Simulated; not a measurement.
NiS2 (3R-MoS2 type), relaxed with r2SCAN+rVV10. It is trigonal, R3m (No. 160); a = 3.451 Å, c = 14.752 Å in the conventional setting, 16.91 Å³ an atom. Ni is surrounded by 6 S at 2.27 Å; S is surrounded by 1 S at 2.18 Å and 3 Ni at 2.27 Å.

The questions ask for values computed with a plane-wave code on this geometry. (Calculated; spin-unpolarised; the phase may be known or hypothetical.)

**Question.** What gap does LDA give, and where are the band edges?

**Answer.** With LDA the bands overlap by 0.68 eV (counted from 1, band 15 peaks at Γ–T (0.50 of the way from Γ) and band 16 bottoms out at T–H₂ (0.40 of the way from T)): no gap.

**Question.** Estimate the gap with PBE on 8×8×8.

**Answer.** With PBE the bands overlap by 0.58 eV (counted from 1, band 15 peaks at Γ–T (0.50 of the way from Γ) and band 16 bottoms out at T–H₂ (0.40 of the way from T)): no gap.

**Question.** What does r2SCAN give for the gap (8×8×8 mesh)?

**Answer.** With r2SCAN the bands overlap by 0.47 eV (counted from 1, band 15 peaks at Γ–T (0.50 of the way from Γ) and band 16 bottoms out at T–H₂ (0.40 of the way from T)): no gap.

**Question.** What do these levels agree on?

**Answer.** No level opens a gap, but no hybrid is among them, and semilocal functionals can close a real gap.

Overlapping bands make a metal at that level, for which these meshes are coarse; small forces, stresses and energy differences are uncertain.

Where an edge lies off the special points, it is a point of the mesh or the k point where a search put PBE's edge or least direct gap, reused for the other functionals, whose own edges may lie a little apart; PBE's own value is read along its path and can be a few hundredths of an eV high.

Timing: 5 timed runs behind this (inputs of 3 atoms) needed 3.8 to 73 s of wall time each (median 11 s), on 2 threads of Arm Neoverse V1. For example: LDA single point, 3.8 s; PBE band structure, 4.9 s; r2SCAN single point, 11 s; r2SCAN+rVV10 relaxation, 73 s. Launch command: `dft run input.yaml --threads 2 --pin off --max-ram 2211MiB --backend cpu --events-out ev --progress --plain --runs-dir out`. This isn't a like-for-like benchmark. The hosts were shared, and the program was a development build.
